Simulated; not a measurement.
# InGaN2: a single-point run

The task is a single-point run on InGaN2. The structure is shown as the input types it. The cell is built on a prototype (ordering on zincblende) and needn't be the phase found in nature.

Program: an electronic-structure code. Level of theory: density functional or hybrid calculation with the settings of its input, plane waves (as first typed). These are calculated values, not measurements.

1 further run of the same task is left out (for a known fault of the program).

## Step 1: The starting structure

The structure is trigonal, space group R3m (No. 160). Conventional cell: a = 3.354 Å, b = 3.354 Å, c = 16.571 Å, α = 90.00°, β = 90.00°, γ = 120.00°. Ga (site symmetry 3m) is surrounded by 4 N at 1.92 to 2.03 Å. Around In (site symmetry 3m) lie 4 N at 2.11 to 2.17 Å. N (site symmetry 3m) is surrounded by 3 Ga at 2.03 Å and 1 In at 2.17 Å. N (site symmetry 3m) is surrounded by 1 Ga at 1.92 Å and 3 In at 2.11 Å.

Structure file:

```
Ga In N
1.0
     1.67714    0.96830    5.52353
    -1.67714    0.96830    5.52353
     0.00000   -1.93660    5.52353
Ga In N
1 1 2
Cartesian
  1.6771 0.9683 5.5064
  0.0000 0.0000 8.2765
  0.0000 0.0000 6.1048
  0.0000 0.0000 14.6343
```

## Step 2: The calculation

The input, input.yaml:

```yaml
crystal:
  lattice:
    - [1.6771431268, 0.9682990357, 5.5235297027]
    - [-1.6771431268, 0.9682990357, 5.5235297027]
    - [0.0, -1.9365980714, 5.5235297027]
  atoms:
    - { symbol: Ga, position: [0.9989676314, -0.0010323686, -0.0010323686] }
    - { symbol: In, position: [0.4994718088, 0.4994718088, 0.4994718088] }
    - { symbol: "N", position: [0.3684123773, 0.3684123773, 0.3684123773] }
    - { symbol: "N", position: [0.8831481825, 0.8831481825, 0.8831481825] }
kpoints:
  mp_grid: { grid: [6, 6, 6] }
hamiltonian:
  xc: pbe
scf:
  occupations: { method: fixed }
  n_extra_bands: 5
  max_iter: 58
output:
  forces: true
  stress: true
  eigenvalues: true
basis:
  ecutwfc: 120
```

Launch:

```bash
$ dft run input.yaml --threads 4 --pin off --max-ram 3686MiB --backend cpu --events-out ev --progress --plain --runs-dir out
```

The log of the run:

```text
Warning: basis.ecutwfc = 120 eV is below the records' recommended 420 eV, and the density's cutoff is lower with it unless basis.ecutrho_ratio is high enough to keep the records' density cutoff: compare with a run at a higher cutoff
Warning: RAYON_NUM_THREADS=4 ignored (pool sized by the plan → 4); use --threads N
basis.fft_grid_basis auto: the FFT boxes are laid along the combinations [[1, 0, -1], [0, 1, -1], [0, 0, 1]] of the cell's own vectors, 3.354, 3.354 and 5.853 Å long. The dense box has 15×15×24 points. Along the cell's own vectors, as sized, it would have 24×24×24, 2.56 times as many. Of the 6 symmetry operations that the crystal satisfies within crystal.symmetry.tolerance (time reversal apart; of a slab, those that keep its plane) the dense box along the cell's own vectors carries 6, and the one as laid loses 4 of those. basis.fft_grid_basis: typed keeps the cell's own vectors: state it where this run's energies or levels are differenced outside the engine with another run's, or held beside a run that keeps those vectors.
scf.n_extra_bands = 5 over 18 filled bands (N_el = 36.0): the run solves 23 bands
Engine: dft, aarch64-unknown-linux-gnu
Pseudopotentials: kind: paw
Pseudopotential: Ga, paw, valence charge 13, recommended cutoff 420 eV (normal), Ga.paw
Pseudopotential: In, paw, valence charge 13, recommended cutoff 420 eV (normal), In.paw
Pseudopotential: N, paw, valence charge 5, recommended cutoff 420 eV (normal), N.paw
Functional definition: PBE
  parameter kappa = 0.804
  parameter beta = 0.06672455060314922
  exchange = pbe_x(kappa = kappa, mu = beta*pi^2/3)
  correlation = pbe_c(beta = beta)
Crystal: 4 atoms, lattice volume = 53.820 Å³
Basis set: ecut = 120 eV, 141 PW (Γ), FFT grids on a1−a3, a2−a3, a3, exchange–correlation on 30×30×48 points (8 copies of the dense FFT grid, shifted against one another)
Bands: 23, of which v1, the nominal top of the filled ones, is band 18 counted from 1 (17 counted from 0)
Symmetry: 6 space group operations
Space group: R3m (ITA 160), of the structure as read, at distance tolerance 3.8e-5 Å
k-points: 32 of 216 (time reversal used)
Non-local potential: Ga, projectors of the file, l = 0: 2, l = 1: 2, l = 2: 3, l = 3: 1
Non-local potential: In, projectors of the file, l = 0: 2, l = 1: 2, l = 2: 2, l = 3: 2
Non-local potential: N, projectors of the file, l = 0: 2, l = 1: 2, l = 2: 1
PAW form: soft (Blöchl's): semilocal exchange-correlation on the pseudo side does not see the compensation charge
PAW one-centre angular grid: Ga, 590 points (default); XC on 64 Gauss nodes
PAW one-centre angular grid: In, 590 points (default); XC on 64 Gauss nodes
PAW one-centre angular grid: N, 110 points (default); XC on 64 Gauss nodes
Initial density: superposition of atomic densities (neutral atoms: chi_scale 0, normalization atom), corrected by the library's trained network
Initial wavefunctions: pseudopotential atomic-orbital guess
Functional: x = pbe(κ = 0.804, μ = 0.2195149727645171), c = pbe(β = 0.06672455060314922)
SCF iter   1: F=—  HF=-9967.051008 eV  |F-HF|=—  |Δ(HF+E_count)|=         —  Δρ=6.23e-1  dr2=1.27e2  ethr=1.77e-3  ⟨swp⟩=4.0  Hψ=2536  notcnv=0  defer=62
preconditioner: auto → none  [insulator: Δε(μ)=0.000 eV  Ē_g=13.829 eV  n_scr=16 (ndim 8)  ℏωp=30.4 eV  f_vac=0.128  ε∞_Penn≈5.8]
SCF iter   2: F=—  HF=-9885.145366 eV  |F-HF|=—  |Δ(HF+E_count)|=    8.19e1  Δρ=1.89e-1  dr2=9.14e0  ethr=1.77e-3  ⟨swp⟩=4.0  Hψ=2541  notcnv=0  defer=89
SCF iter   3: F=—  HF=-9878.744699 eV  |F-HF|=—  |Δ(HF+E_count)|=    6.40e0  Δρ=7.49e-2  dr2=6.86e0  ethr=1.77e-3  ⟨swp⟩=3.4  Hψ=1791  notcnv=0  defer=96
SCF iter   4: F=—  HF=-9877.915926 eV  |F-HF|=—  |Δ(HF+E_count)|=   8.29e-1  Δρ=4.87e-2  dr2=2.83e0  ethr=1.77e-3  ⟨swp⟩=3.1  Hψ=1595  notcnv=0  defer=96
SCF iter   5: F=—  HF=-9877.411731 eV  |F-HF|=—  |Δ(HF+E_count)|=   5.04e-1  Δρ=1.69e-2  dr2=4.24e-1  ethr=1.77e-3  ⟨swp⟩=2.6  Hψ=1344  notcnv=0  defer=95
SCF iter   6: F=—  HF=-9877.303741 eV  |F-HF|=—  |Δ(HF+E_count)|=   1.08e-1  Δρ=5.02e-3  dr2=3.09e-2  ethr=1.18e-3  ⟨swp⟩=2.4  Hψ=897  notcnv=0  defer=96
SCF iter   7: F=—  HF=-9877.296371 eV  |F-HF|=—  |Δ(HF+E_count)|=   7.37e-3  Δρ=1.78e-3  dr2=1.83e-3  ethr=8.58e-5  ⟨swp⟩=2.2  Hψ=1017  notcnv=0  defer=96
SCF iter   8: F=—  HF=-9877.296017 eV  |F-HF|=—  |Δ(HF+E_count)|=   3.54e-4  Δρ=2.83e-4  dr2=9.06e-5  ethr=5.08e-6  ⟨swp⟩=2.5  Hψ=996  notcnv=0  defer=96
SCF iter   9: F=—  HF=-9877.298074 eV  |F-HF|=—  |Δ(HF+E_count)|=   2.06e-3  Δρ=9.20e-5  dr2=8.28e-6  ethr=2.52e-7  ⟨swp⟩=2.2  Hψ=1021  notcnv=0  defer=95
SCF iter  10: F=—  HF=-9877.298071 eV  |F-HF|=—  |Δ(HF+E_count)|=   2.67e-6  Δρ=1.61e-5  dr2=1.93e-7  ethr=2.30e-8  ⟨swp⟩=2.2  Hψ=998  notcnv=0  defer=95
SCF iter  11: F=-9877.298071 eV  HF=-9877.298071 eV  |F-HF|=1.71e-8  |Δ(HF+E_count)|=   6.09e-8  Δρ=6.01e-6  dr2=2.32e-8  ethr=2.78e-10  ⟨swp⟩=9.0  Hψ=3424  notcnv=0
WARN: a fill by count may have filled part of one level: at k-index 26 the highest filled band, 11.214532 eV, and the lowest empty band, 11.214532 eV, stand 7.105e-15 eV apart, within the solve's uncertainty, 3.162e-4 eV. If they are one level, whatever splits it, however little, can move the result. A smearing (`scf.occupations.method` with a `width`) well over the split that the run's distortions make, where the deck can take one, can fill the level evenly. On an open shell (a free atom, a radical) an even fill, a smearing's or one that the run's symmetry operations hold, can lie tenths of an eV above a state that splits the level, and an energy difference taken against it is then off by as much. To look for that state on an open shell, re-run with `crystal.symmetry.detect: false`, without `crystal.symmetry.time_reversal: true` (on a non-collinear deck from a starting moment too), where the deck allows it, and compare the energies; that run can end on one of several states, or fail to converge. If the gap is true, a tighter SCF threshold (`scf.convergence.dr2_threshold`, or `saddle.dr2_threshold`, `phonons.dr2_threshold` by `fd` or `hamiltonian.hubbard.lr.dr2_threshold` where that key governs the SCF) lowers that uncertainty; where it stays it is the eigensolver's: a larger `scf.n_extra_bands` or, on support functions, `scf.eigensolver.kind: davidson` lowers it. See `scf.occupations.method`, Limitations, in the input reference
SCF 1 converged in 11 iterations: F = -9877.298071 eV  dr2 = 2.32e-8
SCF converged after 11 iterations
Free energy (F): -9877.298071 eV
Harris-Foulkes:  -9877.298071 eV  (|F-HF|=1.71e-8)
Internal energy: -9877.298071 eV  (E = F + TS)
E sigma→0 (E₀):  -9877.298071 eV
Fermi energy:    11.780293 eV
--- Per-component energies (eV) ---
  E_band       = -181.255053
  E_kinetic    = 857.741228
  E_local      = -2721.499450  (includes V_loc(G=0)·N_el)
  E_nonlocal   = 696.973223
  E_hartree    = 1051.597562
  E_xc         = -476.235804
  E_vxc        = -401.014287  (∫ρ·V_xc dr)
  E_paw        = -6281.346986  (= ΣΔE_a)
  E_vpaw       = -715.086405  (= ΣTr[D̂ρ^β])
  E_aug_tail   = -1.566246  (compensation charges beyond the density's cutoff)
  E_ewald      = -3002.961598
  E_smearing   = -0.000000  (= −TS)
  E_closure    = -0.000000  (closes the sum)
  Σ components = -9877.298071   (vs F -9877.298071, Δ=0.00e0)
--- Forces (eV/Å), atoms counted from 1 ---
  atom   1  Ga     0.00000000    -0.00000000    -0.32826458
  atom   2  In    -0.00000000    -0.00000000     1.32234133
  atom   3  N      0.00000000     0.00000000    -2.43402508
  atom   4  N      0.00000000     0.00000000     1.44053765
  max |Σ_I F_I| component: 5.89e-4 eV/Å
--- Stress (GPa, compression-positive) ---
      -12.520969       0.000000       0.000000
        0.000000     -12.520969       0.000000
        0.000000       0.000000       1.482886
  P = ⅓ Tr σ = -7.8530 GPa (-78.530 kbar)
--- Band table (eV; the first three rows and the last of 32) ---
  k-point 0: bands = ["-17.5968", "-17.5968", "-14.9291", "-13.6896", "-13.6896", "-8.7355", "-7.3044", "-2.2796", "-2.2796", "1.0292", "1.5839", "1.5839", "2.1850", "7.1437", "9.8939", "9.8939", "10.7550", "11.7803", "11.7803", "12.0017", "18.0423", "18.0423", "18.3023"]
  k-point 1: bands = ["-18.1335", "-17.9747", "-17.6969", "-17.5022", "-14.6015", "-8.6000", "-7.3896", "-4.7477", "-4.1568", "-3.9064", "-3.6133", "0.5666", "2.0793", "6.1241", "7.7595", "9.3290", "10.3911", "10.8548", "12.0864", "13.1635", "17.1572", "18.2474", "18.8498"]
  k-point 2: bands = ["-19.5950", "-19.3020", "-18.6071", "-18.1802", "-15.0449", "-8.4867", "-7.8598", "-7.7873", "-5.9850", "-5.8627", "-4.3225", "-0.6308", "2.1760", "4.2327", "6.5015", "8.5289", "8.5766", "9.5019", "13.0557", "14.2330", "16.3847", "17.5283", "19.3811"]
  k-point 31: bands = ["-18.6667", "-18.6667", "-15.8663", "-13.6114", "-13.6114", "-8.4082", "-7.9421", "-6.1499", "-6.1499", "-1.9522", "0.8812", "0.8812", "3.3108", "5.3870", "10.0055", "10.0055", "10.7969", "11.2240", "11.2240", "12.0567", "16.9257", "18.2751", "18.2751"]
```

It took 1.1 s on 4 threads of Arm Neoverse N1, shared host; peak memory 0.29 GiB.

## Step 3: A second look at the input

This run ends as converged, with warnings (band overlap at count, cutoff below recommended, metallic iterate). It gives a largest force of 2.4 eV/Å, which is large; a structure far from rest gives such values too, whatever the setting.

In the input, basis.ecutwfc is 120. The cutoff lies far under what these potentials need. The potentials' recommended cutoff is 420 eV.

To check: delete basis.ecutwfc (the default then holds).

## Step 4: Second run, to compare

Other changes include scf.max_iter, output requests.

Edit input.yaml of step 2 so:

```diff
@@ -17,3 +17,2 @@
   n_extra_bands: 5
-  max_iter: 58
 output:
@@ -22,3 +21,5 @@
   eigenvalues: true
-basis:
-  ecutwfc: 120
+  write_density: true
+  write_potential: true
+  elf: true
+  volumetric_format: npy
```

Launch:

```bash
$ dft run input.yaml --threads 4 --pin off --max-ram 3686MiB --backend cpu --events-out ev --progress --plain --runs-dir out
```

From the output:

```text
[...]
Basis set: ecut = 420 eV, 1075 PW (Γ), FFT grids on a1−a2, a2, −a2+a3, exchange–correlation on 48×80×48 points (8 copies of the dense FFT grid, shifted against one another)
[...]
k-points: 32 of 216 (time reversal used)
[...]
SCF iter   1: F=—  HF=-10149.185753 eV  |F-HF|=—  |Δ(HF+E_count)|=         —  Δρ=2.84e-3  dr2=5.49e-3  ethr=1.77e-3  ⟨swp⟩=4.8  Hψ=2595  notcnv=0  defer=88
preconditioner: auto → none  [insulator: Δε(μ)=0.243 eV  Ē_g=16.149 eV  n_scr=16 (ndim 8)  ℏωp=30.4 eV  f_vac=0.003  ε∞_Penn≈4.5]
SCF iter   2: F=—  HF=-10149.186228 eV  |F-HF|=—  |Δ(HF+E_count)|=   4.75e-4  Δρ=2.87e-3  dr2=5.44e-3  ethr=1.53e-5  ⟨swp⟩=2.5  Hψ=1315  notcnv=0  defer=96
[...]
SCF iter   5: F=—  HF=-10149.185198 eV  |F-HF|=—  |Δ(HF+E_count)|=   1.06e-5  Δρ=6.16e-5  dr2=8.78e-7  ethr=9.19e-8  ⟨swp⟩=2.1  Hψ=944  notcnv=0  defer=96
SCF iter   6: F=-10149.185200 eV  HF=-10149.185200 eV  |F-HF|=4.63e-8  |Δ(HF+E_count)|=   2.20e-6  Δρ=1.68e-5  dr2=8.60e-8  ethr=2.78e-10  ⟨swp⟩=13.6  Hψ=5935  notcnv=0
[...]
SCF converged after 6 iterations
Free energy (F): -10149.185200 eV
[...]
E sigma→0 (E₀):  -10149.185200 eV
Fermi energy:    9.723877 eV
[...]
  P = ⅓ Tr σ = 4.8071 GPa (48.071 kbar)
[...]
```

Wall time 2.9 s (4 threads of Arm Neoverse N1, shared host); peak memory 0.39 GiB.

The maps below are laid out on this run's own conventional cell (a, b, c = 3.354, 3.354, 16.571 Å).

Density in a lattice plane of the grid's cell (edges 3.35 and 16.57 Å, at 0.333 of the third edge), which holds Ga and In and N.

Values in e/Å³, 12 rows by 6 columns:
```
 0.16  0.23  0.16  0.11  0.11  0.11
 0.35  0.20  0.35  3.94 13.11  3.93
 0.12  0.06  0.12  0.45  0.89  0.45
 0.30  0.31  0.30  0.77  1.63  0.77
 0.16  0.27  0.16  0.06  0.03  0.06
 0.35  0.62  0.35  0.11  0.06  0.11
 0.12  0.16  0.12  0.09  0.08  0.09
 0.30  0.24  0.30  2.65 52.46  2.63
 0.16  0.07  0.16  0.82  2.03  0.82
 0.34  0.54  0.35  0.43  0.65  0.42
 0.12  0.19  0.12  0.05  0.03  0.05
 0.30  0.54  0.30  0.09  0.04  0.09
```
Columns run along the first of these edges and rows up along the second, over one cell in 6 and 12 even steps from the bottom left corner. Atoms in the plane (fractional): Ga at (0.67, 0.33), In at (0.67, 0.83), N at (0.67, 0.70), N at (0.67, 0.22).

ELF in the same plane.

Ten even steps from ' ' (0.01) to '@' (0.83):
```
......      
==##==..::..
::**::..  ..
......::  ::
::  ::##@@##
++..++@@  @@
::::::##%%##
::--::      
==**==..  ..
::::::..  ..
......      
==++==::::::
==##==..  ..
......::..::
--  --@@@@@@
--..--@@--@@
::--::--++--
..::..      
++##++..  ..
------..  ..
```
Columns run along the first of these edges and rows up along the second, over one cell in 6 and 20 even steps from the bottom left corner. Atoms in the plane (fractional): Ga at (0.67, 0.33), In at (0.67, 0.83), N at (0.67, 0.70), N at (0.67, 0.22).

Both are smooth fields of the valence electrons: close to the nuclei they are not physical.

Maxima of ELF outside the ion cores: 0.85 on the N–Ga line, 0.7 Å from N; 0.84 in the shell around N, 0.6 Å from N.

```csv
run,ending,energy change,pressure (GPa),gap (eV),force (eV/Å),cycles,time
first try,converged,+67.97 eV/atom,-7.9,0.00,2.43,11,1.1 s
second try,converged,0,4.8,0.22,0.11,6,2.9 s
```

## Step 5: What came out

| quantity | value |
| --- | --- |
| first try | converged, 11 SCF cycles |
| fault in the input | cutoff far too low |
| second try | converged, 6 SCF cycles |
| energy (zero set by the potentials) | -10149.1852 eV |
| pressure | 4.81 GPa |
| gap on the mesh | 0.22 eV |
| largest force | 0.113 eV/Å |

**Reading.** Both runs converge, but the first lies +67.97 eV/atom from the second; on mending, the pressure goes from -7.9 to 4.8 GPa, a gap of 0.22 eV opens on the mesh, the largest force goes from 2.43 to 0.11 eV/Å. The second, on usual settings, is the one to trust of the two, though its own convergence isn't tested here. The largest force in the second run is 0.113 eV/Å, so the atoms are not at their relaxed places.
